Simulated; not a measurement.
The calculation used DFT PBE, scalar-relativistic, plane waves, PAW. All cells share a 420 eV cutoff and Γ-centred k meshes spaced about 0.3 Å⁻¹ or finer (0.25 for metals, 2π included). No spin polarisation.

These are static total energies at zero pressure.

Two relaxed structures of B₂Ru₃:

1.

```cif
data_structure
_symmetry_space_group_name_H-M 'R-3m:H'
_symmetry_Int_Tables_number 166
_cell_length_a 2.8181
_cell_length_b 2.8181
_cell_length_c 24.0627
_cell_angle_alpha 90.000
_cell_angle_beta 90.000
_cell_angle_gamma 120.000
_cell_volume 165.50
loop_
_atom_site_label
_atom_site_type_symbol
_atom_site_symmetry_multiplicity
_atom_site_Wyckoff_symbol
_atom_site_fract_x
_atom_site_fract_y
_atom_site_fract_z
_atom_site_occupancy
B1 B 6 c 0.66667 0.33333 0.72865 1
Ru1 Ru 3 a 0.00000 0.00000 0.00000 1
Ru2 Ru 6 c 0.00000 0.00000 0.88019 1
```

2.

```cif
data_structure
_symmetry_space_group_name_H-M 'P6_3/mmc'
_symmetry_Int_Tables_number 194
_cell_length_a 2.8210
_cell_length_b 2.8210
_cell_length_c 15.9691
_cell_angle_alpha 90.000
_cell_angle_beta 90.000
_cell_angle_gamma 120.000
_cell_volume 110.05
loop_
_atom_site_label
_atom_site_type_symbol
_atom_site_symmetry_multiplicity
_atom_site_Wyckoff_symbol
_atom_site_fract_x
_atom_site_fract_y
_atom_site_fract_z
_atom_site_occupancy
B1 B 4 e 0.00000 0.00000 0.34190 1
Ru1 Ru 4 f 0.33333 0.66667 0.42973 1
Ru2 Ru 2 c 0.33333 0.66667 0.25000 1
```

Task: Which form is favoured at zero pressure, and by what margin per atom?

Result: Cell 2 is lower, by 22 meV/atom. Cell 1 has space group R-3m (No. 166), 11.0 Å³/atom and no gap on its mesh; cell 2 has space group P6_3/mmc (No. 194), 11.0 Å³/atom and no gap. In cell 1, B is surrounded by 6 Ru at 2.14–2.21 Å; Ru on a site of symmetry -3m has 6 B at 2.21 Å; Ru on a site of symmetry 3m has 3 B at 2.14 Å. In cell 2, B has 6 Ru at 2.15–2.19 Å; around Ru on a site of symmetry 3m lie 3 B at 2.15 Å; around Ru on a site of symmetry -6m2 lie 6 B at 2.19 Å. Both come from trial cells of a structure search, whose lowest cell (P6_3/mmc, 11.0 Å³/atom) lies 82 meV/atom below the lower of the two.

For metals, differences of a few meV/atom aren't resolved. Trial moments fell under 0.15 μB along the way in R-3m and P6_3/mmc; another start might hold them. Cells relaxed within their symmetry can be saddle points. Some types were kept out of the candidates beforehand, so the set may lack a known form.

Wall-clock times with 5 to 10 atoms in the input, where recorded: PBE single point (2 runs), 12 to 13 s each; PBE cell relaxation (3 runs), 75 to 84 s each. They ran on one thread of Intel Xeon Platinum 8259CL (Skylake/Cascade Lake). Launch command: `dft run input.yaml --threads 1 --pin off --max-ram 2560MiB --backend cpu --events-out ev --progress --plain --runs-dir out`. Each time covers all that its run computed. The hosts were shared, and the program was a development build.
